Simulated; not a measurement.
# Is this ZrCdF₆ structure stable?

It was reached by relaxing an invented guess, and it needn't be the stable form of this composition.

The calculation used DFT PBE, scalar-relativistic, plane waves, PAW. Plane waves to 420 eV, a 6×6×6 mesh through Γ for the 8-atom cell and 0.02 eV Gaussian smearing; no spin polarisation.

```
CELL_PARAMETERS angstrom
0.00000 4.27692 4.27692
4.27692 0.00000 4.27692
4.27692 4.27692 0.00000
ATOMIC_POSITIONS crystal
Zr 0.50000 0.50000 0.50000
Cd 0.00000 0.00000 0.00000
F 0.73666 0.26334 0.26334
F 0.26334 0.73666 0.73666
F 0.26334 0.73666 0.26334
F 0.73666 0.26334 0.73666
F 0.26334 0.26334 0.73666
F 0.73666 0.73666 0.26334
```

The zero of energy is the elements' standard structures at the same level (F₂ as a molecule); no fitted shifts are applied.

Question: These tests were run: energy against the elements; phonons on a 2×2×2 q mesh; elastic tensor. What do they show?

Answer:

```tsv
test	result
energy against the elements	−3.179 eV/atom
phonons on a 2×2×2 q mesh	no imaginary mode on the mesh
elastic tensor	least eigenvalue 9 GPa
```

It fails none of these tests. Other phases of the system weren't compared here, so this isn't yet thermodynamic stability.

The run for the phonons used a 6×6×6 k mesh. The run for the elastic tensor used a 6×6×6 k mesh.

Wall times, where recorded: PBE single point (8 atoms), 1.7 s; PBE cell relaxation (8 atoms), 5.2 s; PBE elastic-constant run (8 atoms), 79 s; PBE phonon run, 6.1 min. They ran on 4 threads of Arm Neoverse V1. Each time covers all that its run computed. The hosts were shared, so the times are rough. The program was a development build.
